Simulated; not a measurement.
**B started on a Hf site and an O vacancy, 2.12 Å apart on the ideal sites in orthorhombic Pca2_1 HfO2, 95 atoms, charge 0**

Method: DFT, PBEsol, PAW, plane waves.

Command:

```sh
dft run in.yaml --threads 8 --pin off --max-ram 118750MiB --runs-dir r --events-out ev --progress --plain --backend cuda --devices 0, --max-vram 170GiB
```

The input less its lattice and atoms (starting moments on atoms near the defect: 1 μB in all):

```yaml
crystal:
  symmetry: { detect: false }
kpoints:
  mp_grid: { grid: [1, 1, 1], shift: [0.25, 0.25, 0.25] }
hamiltonian:
  xc: pbesol
magnetization:
  spin_polarized: true
scf:
  occupations: { method: fermi_dirac, width: 0.01 }
relax:
  f_tol: 0.03
  max_steps: 80
  escape_saddle: false
  adjacent_minimum: "off"
output:
  forces: true
  eigenvalues: true
  populations: true
```

Start:

```xyz
95
Lattice="10.4566 0.0000 0.0000 0.0000 10.0346 0.0000 0.0000 0.0000 10.0831" Properties=species:S:1:pos:R:3 pbc="T T T"
Hf    0.1833    1.3836    1.2469
Hf    0.1420    1.3082    6.3025
Hf    0.1725    6.3785    1.2569
Hf    0.1644    6.3546    6.3179
Hf    5.3999    1.3132    1.2612
Hf    5.4083    1.3488    6.2541
Hf    5.4205    6.3312    1.2289
Hf    5.0672    3.6628    3.7606
Hf    5.0398    3.6983    8.8184
Hf    5.0613    8.7053    3.7758
Hf    5.0673    8.6994    8.7977
Hf   10.2639    3.6397    3.7714
Hf   10.3073    3.6685    8.8065
Hf   10.2923    8.6573    3.7724
Hf   10.2468    8.6767    8.7974
Hf    2.7921    3.6950    1.2694
Hf    2.8036    3.6756    6.2401
Hf    2.8021    8.6882    1.2323
Hf    2.7731    8.6689    6.3194
Hf    8.0243    3.6923    1.2356
Hf    8.0324    3.6658    6.2564
Hf    7.9924    8.6912    1.2700
Hf    8.0304    8.7200    6.2986
Hf    2.4221    1.3633    3.7545
Hf    2.4830    1.3316    8.8094
Hf    2.4237    6.3754    3.7537
Hf    2.4339    6.3749    8.7916
Hf    7.7027    1.3670    3.7922
Hf    7.6805    1.3110    8.8500
Hf    7.6794    6.3740    3.7725
Hf    7.6499    6.3750    8.8222
B     5.3675    6.3622    6.3010
O     1.9142    0.3659    0.5672
O     1.9046    0.3814    5.5815
O     1.9063    5.3939    0.5294
O     1.9246    5.3869    5.5918
O     7.1356    0.3698    0.5562
O     7.1496    0.3449    5.5994
O     7.1430    5.3432    0.5707
O     7.1540    5.3558    5.6006
O     3.2859    4.6874    3.1011
O     3.2747    4.6543    8.1226
O     3.2703    9.6701    3.0716
O     3.3384    9.6641    8.1085
O     8.5288    4.6546    3.0863
O     8.5275    4.6459    8.1473
O     8.5480    9.6907    3.0922
O     8.5517    9.6470    8.1375
O     4.5522    4.6592    0.5534
O     4.5515    4.6356    5.5675
O     4.5490    9.6767    0.5660
O     4.5441    9.6587    5.6308
O     9.7538    4.6538    0.5406
O     9.7672    4.6395    5.6083
O     9.7682    9.6787    0.5380
O     9.7483    9.6396    5.5766
O     0.7001    0.3407    3.0665
O     0.6946    0.3315    8.1120
O     0.7132    5.3640    3.0771
O     0.7007    5.4101    8.0917
O     5.9636    0.3501    3.0756
O     5.9146    0.3866    8.1054
O     5.9227    5.3618    3.1068
O     5.9195    5.3795    8.0827
O     3.9978    2.3251    2.5107
O     4.0261    2.2842    7.5741
O     4.0076    7.3557    2.5088
O     9.2353    2.3382    2.5090
O     9.2546    2.2806    7.5724
O     9.2318    7.3092    2.5067
O     9.2415    7.3121    7.5212
O     1.4278    2.7403    2.5308
O     1.3529    2.6913    7.5440
O     1.3880    7.7318    2.4992
O     1.4041    7.7668    7.6090
O     6.6182    2.7034    2.5134
O     6.6296    2.7075    7.5685
O     6.5983    7.7291    2.5066
O     6.6313    7.7409    7.5468
O     1.2175    2.6858    5.0393
O     1.2201    2.6998    0.0048
O     1.2211    7.7418    5.0136
O     1.2036    7.7404   10.0767
O     6.4455    2.6959    5.0542
O     6.4531    2.7388    0.0334
O     6.4397    7.7601    5.0070
O     6.4601    7.7102    0.0018
O     3.8374    2.3338    5.0643
O     3.8405    2.2913    0.0122
O     3.8690    7.3060    5.0127
O     3.8691    7.3210   10.0707
O     9.0483    2.2632    5.0591
O     9.1032    2.3356    0.0087
O     9.0638    7.3506    5.0250
O     9.0801    7.3552   10.0779
```

Steps:

| step | energy less the first (eV) | largest force component (eV/Å) |
| --- | --- | --- |
| start | 0.000 | 2.884 |
| 1 | -2.745 | 2.874 |
| 2 | -4.045 | 3.895 |
| 3 | -5.292 | 3.637 |
| 4 | -6.426 | 2.316 |
| 5 | -7.503 | 2.505 |
| 6 | -8.249 | 0.687 |
| 7 | -8.469 | 0.972 |
| 8 | -8.495 | 0.378 |
| 9 | -8.555 | 0.223 |
| 10 | -8.570 | 0.051 |
| 11 | -8.572 | 0.021 |

End:

```
Hf B O
1.0
    10.45658    0.00000    0.00000
     0.00000   10.03455    0.00000
     0.00000    0.00000   10.08314
Hf B O
31 1 63
Direct
  0.01525 0.13406 0.12583
  0.01764 0.13336 0.62183
  0.01363 0.63566 0.12727
  0.01683 0.63479 0.62318
  0.51503 0.12962 0.12732
  0.51841 0.13690 0.62431
  0.51572 0.63550 0.12109
  0.48713 0.36743 0.37233
  0.48253 0.36330 0.87789
  0.48284 0.86232 0.38097
  0.48876 0.86775 0.86815
  0.98251 0.36859 0.37297
  0.98188 0.36661 0.87710
  0.98235 0.86772 0.37430
  0.98320 0.86812 0.87412
  0.26622 0.36681 0.12669
  0.26564 0.36955 0.62828
  0.26829 0.86700 0.12154
  0.26480 0.86987 0.62130
  0.76348 0.36949 0.12539
  0.77385 0.35980 0.62602
  0.76543 0.86580 0.12265
  0.76223 0.86445 0.62271
  0.23535 0.13612 0.37378
  0.23431 0.13156 0.87424
  0.23455 0.63877 0.37493
  0.22703 0.62924 0.87910
  0.73316 0.13254 0.37495
  0.73273 0.13322 0.87606
  0.72755 0.64169 0.37688
  0.73204 0.63919 0.86658
  0.55412 0.51920 0.63553
  0.18240 0.03501 0.05327
  0.18498 0.03875 0.55238
  0.18135 0.53607 0.05937
  0.18661 0.53682 0.55571
  0.68297 0.03514 0.05604
  0.68713 0.04325 0.56079
  0.67578 0.53002 0.03855
  0.66965 0.53325 0.56589
  0.31827 0.46638 0.30992
  0.31622 0.46627 0.80811
  0.31710 0.96971 0.29855
  0.31855 0.96109 0.80368
  0.81364 0.46755 0.30640
  0.81604 0.46628 0.80283
  0.81610 0.96573 0.30275
  0.81815 0.96724 0.80836
  0.43094 0.46574 0.05309
  0.45039 0.46777 0.56953
  0.43440 0.96327 0.05233
  0.43360 0.97122 0.55491
  0.93151 0.46602 0.05690
  0.93051 0.46591 0.55389
  0.93400 0.96456 0.05488
  0.93340 0.96461 0.55400
  0.06589 0.03827 0.30636
  0.06927 0.03366 0.80129
  0.06516 0.53822 0.30645
  0.06351 0.53356 0.80480
  0.56589 0.03557 0.30820
  0.56511 0.04145 0.80630
  0.56770 0.53535 0.30053
  0.56150 0.52904 0.77379
  0.38406 0.23330 0.25058
  0.38393 0.23097 0.75242
  0.38186 0.73004 0.24497
  0.88220 0.23218 0.24987
  0.88493 0.23027 0.75022
  0.87974 0.73125 0.25050
  0.88509 0.73219 0.74909
  0.13318 0.27126 0.25033
  0.13496 0.27010 0.75039
  0.13214 0.77355 0.24976
  0.13995 0.76567 0.74944
  0.63245 0.27017 0.25135
  0.63465 0.27281 0.75207
  0.63135 0.76763 0.24406
  0.63467 0.77895 0.75475
  0.11669 0.27325 0.50054
  0.11585 0.26980 0.00060
  0.11218 0.77133 0.50066
  0.11464 0.76948 0.00085
  0.61992 0.27376 0.50026
  0.61338 0.26739 0.00296
  0.63146 0.78793 0.48886
  0.61631 0.76830 0.99856
  0.36776 0.23951 0.50116
  0.36507 0.23018 0.00137
  0.35577 0.74446 0.49531
  0.36889 0.72934 0.98709
  0.87028 0.22845 0.49913
  0.86415 0.23230 0.00131
  0.86812 0.72527 0.50137
  0.86417 0.72931 0.99782
```

The calculation finished and met its thresholds.

Time: 19 s of wall time on one NVIDIA GB200 with 8 processor threads, on a host shared with other runs; peak host memory 2.3 GiB.

Q: How much energy did the relaxation gain, and which atom moved most?

A: 8.57 eV in 11 steps, from a start with small random displacements; atom 32 (B) moved 1.23 Å, the median atom 0.05 Å (drift of the whole cell removed).

The moment started at 1 μB and ended at 1.0 μB; no other spin state is shown. The one k point has no symmetry partners, which can distort the end along one axis.
